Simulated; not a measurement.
The calculation used an electronic-structure code, DFT PBE, scalar-relativistic, plane waves, PAW. Settings: cutoff 420 eV, Γ-centred meshes spaced at most about 0.3 Å⁻¹, and about 0.25 Å⁻¹ or finer for metals (2π included), Gaussian smearing. No spin polarisation.

All energies are static (0 K, no zero-point motion).

Task: Which of these relaxed structures of Ti2WN3 is the lowest in energy?
A.

```
Ti W N
1.0
     2.87786    0.00000    0.00000
    -1.43893    2.49230    0.00000
     0.00000    0.00000    8.33174
Ti W N
2 1 3
Direct
  0.00000 0.00000 0.84030
  0.00000 0.00000 0.15970
  0.00000 0.00000 0.50000
  0.66667 0.33333 0.66092
  0.66667 0.33333 0.00000
  0.66667 0.33333 0.33908
```

B.

```
Ti W N
1.0
     2.97412    0.00000    0.00000
    -1.48706    2.57566    0.00000
     0.00000    0.00000    7.66115
Ti W N
2 1 3
Cartesian
  0.0000 1.7171 5.0266
  1.4871 0.8586 2.6346
  0.0000 0.0000 0.0000
  1.4871 0.8586 6.3142
  0.0000 1.7171 1.3469
  0.0000 0.0000 3.8306
```

C.

```
Ti W N
1.0
     2.48692    1.43582    2.75854
    -2.48692    1.43582    2.75854
     0.00000   -2.87165    2.75854
Ti W N
2 1 3
Direct
  0.16557 0.16557 0.16557
  0.83442 0.83442 0.83442
  0.50000 0.50000 0.50000
  0.00000 0.66406 0.33594
  0.66406 0.33594 0.00000
  0.33594 0.00000 0.66406
```

Result: C. The next of these, A, lies 27 meV/atom higher. Forms: C R32; A P-6m2; B P-3m1. Counting N atoms around Ti and W (those within 1.25 times the shortest such distance or 1.15 times the sum of covalent radii): C has Ti 6, W 6; A has Ti 6, W 6; B has Ti 6, W 6. All come from invented guesses. Shaken at random and relaxed again, A came back. Shaken at random and relaxed again, C came back.

The k mesh leaves some 4 meV/atom of noise in the energy of each metallic cell. These runs have no spin–orbit coupling, which can matter for W. Cells without such a test can be saddle points. Some candidate types were left out of the draw beforehand, so a known form may be missing.
